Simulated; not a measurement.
4 guesses for NaWSe₃ and where they end

These are results of an electronic-structure code, DFT PBE, scalar-relativistic, plane waves, PAW, not measurements. All cells share a 420 eV cutoff and Γ-centred k meshes spaced at most about 0.3 Å⁻¹ (about 0.25 or finer for metals, 2π included). Collinear spin in cells that started with moments and kept them past the coarse steps, no spin elsewhere.

Each guess was relaxed in cell and atoms at zero pressure, within the symmetry of its start. Temperature and zero-point effects are left out. Coordination counts Se atoms around Na and W (those within 1.25 times the shortest such distance or 1.15 times the sum of covalent radii; a plus sign parts nearer from farther groups; the shortest distance is added where it is long for a bond).

| guess | made from | start group | V start (Å³/atom) | end group | V end (Å³/atom) | coordination at the end | gap on mesh (eV) | largest moment (μB) | E over the lowest end (meV/atom) |
| --- | --- | --- | --- | --- | --- | --- | --- | --- | --- |
| 1 | random cell | P4/mmm | 29.2 | P4/mmm | 27.8 | Na 8 from 3.6 Å, W 2 | 0 | 1.2 | 1056 |
| 2 | random cell | Cmmm | 23.6 | Cmmm | 21.3 | Na 2+4, W 4+4 | 0 | - | 137 |
| 3 | CsPdCl3 type | Pm-3m | 20.8 | ? | ? | ? | ? | ? | ? |
| 4 | LaWN3 type | P4mm | 20.8 | P4mm | 27.9 | Na 4+4, W 5 | 0 | - | 0 |

Guess 3 as it starts:

```xyz
5
Lattice="4.6994 0.0000 0.0000 0.0000 4.6994 0.0000 0.0000 0.0000 4.6994" Properties=species:S:1:pos:R:3 pbc="T T T"
Na    2.3497    2.3497    2.3497
W     0.0000    0.0000    0.0000
Se    0.0000    0.0000    2.3497
Se    2.3497    0.0000    0.0000
Se    0.0000    2.3497    0.0000
```

Q: Predict the end of this guess and its energy over the lowest end.

A: It ends in the cubic perovskite type, space group Pm-3m (No. 221), with a = 5.005 Å, 25.1 Å³/atom and no gap, without spin. It lies 42 meV/atom over the lowest end, above guess 4 and below guess 2. Counting Se atoms around Na and W, this end has Na 12 from 3.5 Å, W 6 and the lowest (guess 4) has Na 4+4, W 5.

```
Na W Se
1.0
     5.00482    0.00000    0.00000
     0.00000    5.00482    0.00000
     0.00000    0.00000    5.00482
Na W Se
1 1 3
Direct
  0.50000 0.50000 0.50000
  0.00000 0.00000 0.00000
  0.00000 0.00000 0.50000
  0.50000 0.00000 0.00000
  0.00000 0.50000 0.00000
```

The zero of energy is the elements' standard structures at the same level; no fitted shifts are applied.

Q: Is the lowest end bound against the elements?

A: Yes: its formation energy is −0.23 eV/atom. It lies below the elements, which doesn't yet make it stable against other compounds or structures.

These runs have no spin–orbit coupling, which can matter for W. In P4mm, Pm-3m, Cmmm an odd number of electrons in the primitive cell allows no gap without spin; a larger cell or a magnetic state could open one. A magnetic state wasn't ruled out in cells without spin, among them P4mm, Pm-3m, Cmmm. The reference form of Se is held partly by dispersion forces, which this level lacks. The magnetic state reached may not be the lowest. Cells relaxed within their symmetry can be saddle points. A lower structure may well exist outside this small set. Some structure types and database cells were kept out of the candidates from the start, so a known form may be missing.

Cost: 4 of the runs behind this (PBE cell relaxation; inputs of 5 atoms) took 40 s to 8.8 min of wall time each, on one thread of Arm Neoverse V1. Launch command: `dft run input.yaml --threads 1 --pin off --max-ram 2560MiB --backend cpu --events-out ev --progress --plain --runs-dir out`. The hosts were shared with other jobs. The program was a development build.
